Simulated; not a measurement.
# Phonon-limited resistivity of CdPt in the L10 ordering

Aim: how strongly do electrons couple to phonons in CdPt in the L10 ordering, and what resistivity does that give?

Program: an electronic-structure code. Level of theory: DFT PBEsol, scalar-relativistic, plane waves, PAW. Results are calculated unless marked as measured.

Report form: the programs' logs are mostly left out.

The structure was built from a prototype and need not be the compound's stable phase.

## Step 1: Set-up

The structure is tetragonal, space group P4/mmm (No. 123). The conventional cell has a = 2.960 Å, b = 2.960 Å, c = 4.186 Å, α = 90.00°, β = 90.00°, γ = 90.00°. Cd has 4 Cd at 2.96 Å and 8 Pt at 2.96 Å nearest. Nearest to Pt lie 4 Pt at 2.96 Å and 8 Cd at 2.96 Å. Farther neighbours are not listed.

## Step 2: Rough relaxation

Large forces or a large pressure at the start call for a first relaxation with loose thresholds.

Contents of input.yaml:

```yaml
crystal:
  lattice:
    - [2.95983, 0.0, 0.0]
    - [0.0, 2.95983, 0.0]
    - [0.0, 0.0, 4.18588]
  atoms:
    - { symbol: Cd, position: [0.0, 0.0, 0.0] }
    - { symbol: Pt, position: [0.5, 0.5, 0.5] }
kpoints:
  mp_grid: { grid: [6, 6, 6] }
hamiltonian:
  xc: pbesol
scf:
  occupations: { method: gaussian, width: 0.1 }
output:
  forces: true
  stress: true
  eigenvalues: true
relax:
  adjacent_minimum: "off"
  f_tol: 0.05
  max_steps: 80
  cell: { stress_tol: 0.5 }
```

Command:

```
$ dft run input.yaml --threads 4 --pin off --max-ram 8192MiB --backend cpu --events-out ev --progress --plain --runs-dir out
```

The job ended after 2.3 s (4 threads of Arm Neoverse V2, shared host; peak memory 0.28 GiB).

The steps of the relaxation:

| step | energy less that of the first step (eV) | largest force component (eV/Å) | pressure (GPa) | volume (Å³) |
| --- | --- | --- | --- | --- |
| 1 | 0.0000 | 0.0000 | -12.73 | 36.67 |
| 2 | -0.1454 | 0.0000 | 4.74 | 32.41 |
| 3 | -0.1597 | 0.0000 | -0.89 | 33.44 |
| 4 | -0.1607 | 0.0000 | -0.11 | 33.29 |
| 5* | -0.1595 | 0.0000 | -0.10 | 33.29 |

Relaxation steps marked * repeat the geometry before them on a plane-wave basis chosen anew for their cell, so energy and pressure can jump there.

The run keeps the 16 symmetry operations that it works with, so distortions that break them were not tested.

| conventional cell, symmetrised | before | after | change |
| --- | --- | --- | --- |
| a (Å) | 2.960 | 2.899 | -2.1 % |
| b (Å) | 2.960 | 2.899 | -2.1 % |
| c (Å) | 4.186 | 3.962 | -5.3 % |
| volume (Å³/atom) | 18.34 | 16.64 | -9.2 % |

The relaxed structure:

```
Cd Pt
1.0
     2.89860    0.00000    0.00000
     0.00000    2.89860    0.00000
     0.00000    0.00000    3.96207
Cd Pt
1 1
Direct
  0.00000 0.00000 0.00000
  0.50000 0.50000 0.50000
```

This step gave:

- pressure: -0.1039 GPa
- volume per atom: 16.64 Å³
- metallic on mesh: yes
- gap on the k-mesh: 0 eV

The largest force is now zero by symmetry and the largest stress component 0.35 GPa.

## Step 3: Relaxation

The structure is brought to rest under this functional.

Contents of input.yaml:

```yaml
crystal:
  lattice:
    - [2.8985972636, 0.0, 0.0]
    - [0.0, 2.8985972636, 0.0]
    - [0.0, 0.0, 3.9620718836]
  atoms:
    - { symbol: Cd, position: [0.0, 0.0, 0.0] }
    - { symbol: Pt, position: [0.5, 0.5, 0.5] }
kpoints:
  mp_grid: { grid: [10, 10, 8] }
hamiltonian:
  xc: pbesol
scf:
  occupations: { method: gaussian, width: 0.1 }
output:
  forces: true
  stress: true
  eigenvalues: true
  write_density: true
  write_potential: true
  elf: true
  volumetric_format: npy
relax:
  adjacent_minimum: "off"
  f_tol: 0.005
  max_steps: 80
  cell: { stress_tol: 0.05 }
```

Run time: 5.5 s. Hardware: 4 threads; peak memory 0.34 GiB.

The steps of the relaxation:

| step | energy less that of the first step (eV) | largest force component (eV/Å) | pressure (GPa) | volume (Å³) |
| --- | --- | --- | --- | --- |
| 1 | 0.0000 | 0.0000 | -0.14 | 33.29 |
| 2 | -0.0122 | 0.0000 | 0.03 | 33.24 |
| 3 | -0.0126 | 0.0000 | -0.07 | 33.26 |
| 4 | -0.0126 | 0.0000 | 0.16 | 33.21 |
| 5 | -0.0126 | 0.0000 | 0.00 | 33.24 |
| 6 | -0.0125 | 0.0000 | 0.00 | 33.24 |

The log counts 1 steps on a newly chosen plane-wave basis, not all of them marked here; energy and pressure can jump at such steps. Relaxation step 4 was tried and not accepted.

| conventional cell, symmetrised | before | after | change |
| --- | --- | --- | --- |
| a (Å) | 2.899 | 2.946 | +1.6 % |
| b (Å) | 2.899 | 2.946 | +1.6 % |
| c (Å) | 3.962 | 3.831 | -3.3 % |
| volume (Å³/atom) | 16.64 | 16.62 | -0.1 % |

Final coordinates:

```
Cd Pt
1.0
     2.94593    0.00000    0.00000
     0.00000    2.94593    0.00000
     0.00000    0.00000    3.83072
Cd Pt
1 1
Direct
  0.00000 0.00000 0.00000
  0.50000 0.50000 0.50000
```

This step gave:

* pressure: -0.003108 GPa
* volume per atom: 16.62 Å³

ELF in the ac plane at fractional y = 0.000, with atoms of Cd within 0.2 Å of it. It is the smooth field of the valence electrons, not physical close to the nuclei.

Ten even steps from '_' (0.14) to '@' (0.92):
```
@@%%**==::..________..::==**%%
##**++--::____________::--++**
====--::..____________..::--==
--::::..______....______..::::
....________........________..
__________............________
________................______
________................______
________......::::......______
________......::::......______
________......::::......______
________................______
________................______
__________............________
....________........________..
--::::..______....______..::::
====--::..____________..::--==
##**++--::____________::--++**
@@%%**==::..________..::==**%%
@@@@**==--..________..--==**@@
```
Columns run along a (2.9 Å), rows up along c (3.8 Å). Atoms in or near the plane, at fractional coordinates: Cd at (0.00, 0.00).

Electrostatic potential energy in the ac plane at fractional y = 0.000, with atoms of Cd within 0.2 Å of it. With pseudopotentials it is smooth inside the atoms' cores, unlike the true potential.

Ten even steps from '_' (-11 eV) to '@' (23 eV):
```
______..::++%%%%%%%%++::..____
____..::--**%%%%%%%%**--::..__
....::--++##%%@@@@%%##++--::..
::::--++##%%@@@@@@@@%%##++--::
++++**##%%@@@@@@@@@@@@%%##**++
%%%%%%%%@@@@@@@@@@@@@@@@%%%%%%
@@@@@@@@@@@@@@@@@@@@@@@@@@@@@@
@@@@@@@@@@@@@@@@@@@@@@@@@@@@@@
@@@@@@@@@@@@@@@@@@@@@@@@@@@@@@
@@@@@@@@@@@@@@@@@@@@@@@@@@@@@@
@@@@@@@@@@@@@@@@@@@@@@@@@@@@@@
@@@@@@@@@@@@@@@@@@@@@@@@@@@@@@
@@@@@@@@@@@@@@@@@@@@@@@@@@@@@@
%%%%%%%%@@@@@@@@@@@@@@@@%%%%%%
++++**##%%@@@@@@@@@@@@%%##**++
::::--++##%%@@@@@@@@%%##++--::
....::--++##%%@@@@%%##++--::..
____..::--**%%%%%%%%**--::..__
______..::++%%%%%%%%++::..____
______..::++##%%%%##++::..____
```
Columns run along a (2.9 Å; values clipped at the 3rd and 97th percentile), rows up along c (3.8 Å). Atoms in or near the plane, at fractional coordinates: Cd at (0.00, 0.00).

Valence density in the ac plane at fractional y = 0.000, with atoms of Cd within 0.2 Å of it. It is the smooth field of the valence electrons, not physical close to the nuclei.

Ten steps, logarithmic in the rise over the least value, from '_' (0 e/Å³) to '@' (27 e/Å³):
```
@@@@%%**==::..____..::==**%%@@
%%%%##++--..________..--++##%%
##**++==::..________..::==++**
====--::..____________..::--==
::::....________________....::
....________________________..
______________________________
______________________________
______________....____________
____________........__________
______________....____________
______________________________
______________________________
....________________________..
::::....________________....::
====--::..____________..::--==
##**++==::..________..::==++**
%%%%##++--..________..--++##%%
@@@@%%**==::..____..::==**%%@@
@@@@%%**==::..____..::==**%%@@
```
Columns run along a (2.9 Å), rows up along c (3.8 Å). Atoms in or near the plane, at fractional coordinates: Cd at (0.00, 0.00).

The largest force is now zero by symmetry and the largest stress component 0.0045 GPa.

## Step 4: Tight relaxation

No force is left; the cell is relaxed once more with another smearing and tight thresholds.

Contents of input.yaml:

```yaml
crystal:
  lattice:
    - [2.9459285996, 0.0, 0.0]
    - [0.0, 2.9459285996, 0.0]
    - [0.0, 0.0, 3.8307241493]
  atoms:
    - { symbol: Cd, position: [0.0, 0.0, 0.0] }
    - { symbol: Pt, position: [0.5, 0.5, 0.5] }
kpoints:
  mp_grid: { grid: [10, 10, 8] }
hamiltonian:
  xc: pbesol
scf:
  occupations: { method: methfessel_paxton, width: 0.2 }
output:
  forces: true
  stress: true
  eigenvalues: true
relax:
  adjacent_minimum: "off"
  f_tol: 0.001
  max_steps: 60
  cell: { stress_tol: 0.01 }
```

Wall time 4.3 s (4 threads); peak memory 0.34 GiB.

Little changed from the start: no atom moved by 0.005 Å and no cell edge by 0.1 %.

Numbers from this step:

| Quantity | Value |
| --- | --- |
| pressure | 8.77e-6 GPa |

The largest force is now zero by symmetry and the largest stress component 8.3e-5 GPa, small enough for phonons.

## Step 5: Lattice stability: q 2×2×1, k 6×6×4

Couplings are defined for a stable lattice alone, so phonons come first.

Contents of input.yaml:

```yaml
crystal:
  lattice:
    - [2.9449521641, 0.0, 0.0]
    - [0.0, 2.9449521641, 0.0]
    - [0.0, 0.0, 3.8330437598]
  atoms:
    - { symbol: Cd, position: [0.0, 0.0, 0.0] }
    - { symbol: Pt, position: [0.5, 0.5, 0.5] }
kpoints:
  mp_grid: { grid: [6, 6, 4] }
hamiltonian:
  xc: pbesol
scf:
  occupations: { method: methfessel_paxton, width: 0.2 }
output:
  eigenvalues: true
phonons:
  method: dfpt
  qmesh: [2, 2, 1]
  temperatures: { t_max: 1000, t_step: 50 }
  qpath:
    path:
      - [[0.0, 0.0, 0.0], [0.0, 0.5, 0.0], [0.5, 0.5, 0.0], [0.0, 0.0, 0.0], [0.0, 0.0, 0.5], [0.0, 0.5, 0.5], [0.5, 0.5, 0.5], [0.0, 0.0, 0.5]]
      - [[0.0, 0.5, 0.0], [0.0, 0.5, 0.5]]
      - [[0.5, 0.5, 0.0], [0.5, 0.5, 0.5]]
    npoints: 10
```

Run time: 11 s. Hardware: 4 threads; peak memory 0.4 GiB.

Numbers from this step:

```
zero point energy                                                              : 0.04435 eV/cell
share of imaginary modes in the plain interpolation between solved wavevectors : 0
highest frequency, solved or plainly interpolated                              : 183.9 cm⁻¹
Debye temperature (second moment)                                              : 230 K
```

Solved on the 2×2×1 mesh alone; all other wavevectors are interpolated, and an axis with one point has no dispersion of its own. Phonon branches along the path, in cm⁻¹:

| point | branch 1 | branch 2 | branch 3 | branch 4 | branch 5 | branch 6 |
| --- | --- | --- | --- | --- | --- | --- |
| Γ | 0 | 0 | 0 | 128 | 128 | 179 |
| halfway | 50 | 61 | 90 | 119 | 156 | 164 |
| X | 85 | 98 | 104 | 121 | 136 | 184 |
| halfway | 91 | 92 | 110 | 132 | 157 | 182 |
| M | 91 | 91 | 117 | 128 | 184 | 184 |
| halfway | 69 | 82 | 102 | 143 | 153 | 162 |
| Γ | 0 | 0 | 0 | 128 | 128 | 179 |
| halfway | 47 | 47 | 65 | 120 | 120 | 166 |
| Z | 78 | 78 | 102 | 102 | 108 | 142 |
| halfway | 82 | 100 | 102 | 106 | 140 | 149 |
| R | 85 | 98 | 104 | 121 | 136 | 184 |
| halfway | 106 | 110 | 122 | 132 | 135 | 174 |
| A | 117 | 123 | 123 | 128 | 165 | 165 |
| halfway | 104 | 104 | 108 | 136 | 142 | 142 |
| Z | 78 | 78 | 102 | 102 | 108 | 142 |
| jump to X | 85 | 98 | 104 | 121 | 136 | 184 |
| halfway | 85 | 98 | 104 | 121 | 136 | 184 |
| R | 85 | 98 | 104 | 121 | 136 | 184 |
| jump to M | 91 | 91 | 117 | 128 | 184 | 184 |
| halfway | 106 | 106 | 117 | 128 | 176 | 176 |
| A | 117 | 123 | 123 | 128 | 165 | 165 |

Lowest modes at the softest wavevector of the mesh. Modes at q = (0.500, 0.000, 0.000), with each element's share of the kinetic energy:

| mode | frequency (cm⁻¹) | Cd % | Pt % |
| --- | --- | --- | --- |
| 1 | 85.3 | 0 | 100 |
| 2 | 97.8 | 100 | 0 |
| 3 | 103.5 | 0 | 100 |
| 4 | 120.7 | 0 | 100 |
| 5 | 136.5 | 100 | 0 |
| 6 | 183.6 | 100 | 0 |

Displacements in mode 1 (85.3 cm⁻¹), the largest set to 1, in the home cell:
```
Cd1 0.00 0.00 0.00
Pt2 0.00 1.00 0.00
```

Displacements in mode 2 (97.8 cm⁻¹), the largest set to 1, in the home cell:
```
Cd1 0.00 1.00 0.00
Pt2 0.00 0.00 0.00
```

Among the solved wavevectors the lowest mode, translations apart, is 85.3 cm⁻¹, so these are real on this k mesh.

## Step 6: Coupling and resistivity: q 2×2×1, k 6×6×4, scattering 8×8×8

A first run on coarse meshes.

Changes to input.yaml since step 5:

```diff
@@ -26 +26,5 @@
     npoints: 10
+  electrical_resistivity:
+    mesh: [8, 8, 8]
+    temperatures: [20.0, 50.0, 77.0, 100.0, 150.0, 200.0, 300.0, 400.0, 600.0, 800.0]
+  electron_occupations: "off"
```

It took 24 s on 4 threads; peak memory 0.46 GiB.

This step gave:

| Property | Result |
| --- | --- |
| resistivity at 300 K | 3.512 μΩ cm, mean of the axes |
| coupling constant λ | 0.106 |
| density of states at the Fermi level | 0.223 states/eV a spin and cell |
| log mean phonon energy ħω_log | 12.62 meV |
| transport coupling constant λ_tr | 0.1105, 0.1105, 0.09783 (xx, yy, zz) |
| Drude plasma energy | 5.679, 5.679, 8.119 eV (xx, yy, zz) |
| resistivity times mean free path | 16.69, 16.69, 9.053 × 10⁻¹⁶ Ω m² (xx, yy, zz) |
| second-moment phonon energy ħω₂ | 13.89 meV, from the broadened α²F curve |
| coupling λ by branch | 0.0276, 0.0209, 0.023, 0.014, 0.0103, 0.0101 (branches by rank of frequency) |

Phonon-limited, linearised Boltzmann equation on a 8x8x8 mesh. Resistivity against temperature; values in μΩ cm:

| temperature (K) | along x | along z |
| --- | --- | --- |
| 20 | 0.008 | 0.00338 |
| 50 | 0.276 | 0.123 |
| 77 | 0.712 | 0.312 |
| 100 | 1.09 | 0.477 |
| 150 | 1.91 | 0.831 |
| 200 | 2.73 | 1.19 |
| 300 | 4.32 | 1.90 |
| 400 | 5.90 | 2.60 |
| 600 | 8.97 | 3.98 |
| 800 | 11.9 | 5.31 |

Some states were left unconverged by the eigensolver. By its own test the run is not converged in the mesh. λ = 0.106 and 3.51 μΩ cm at 300 K. The run's own test puts 73 % between its two finest meshes on the component of the resistivity at 300 K that moves most, so it is not converged.

[end of part 1 of 2]

[Logs are printed without paths, hosts, clocks, repeated set-up lines and the standing remarks that a program may print on its own settings, such as how far it seeks lower states.]

[Hosts, paths, dates, database ids (printed as entryN), source tags and the programs' standing remarks are cut or masked in the printed files.]
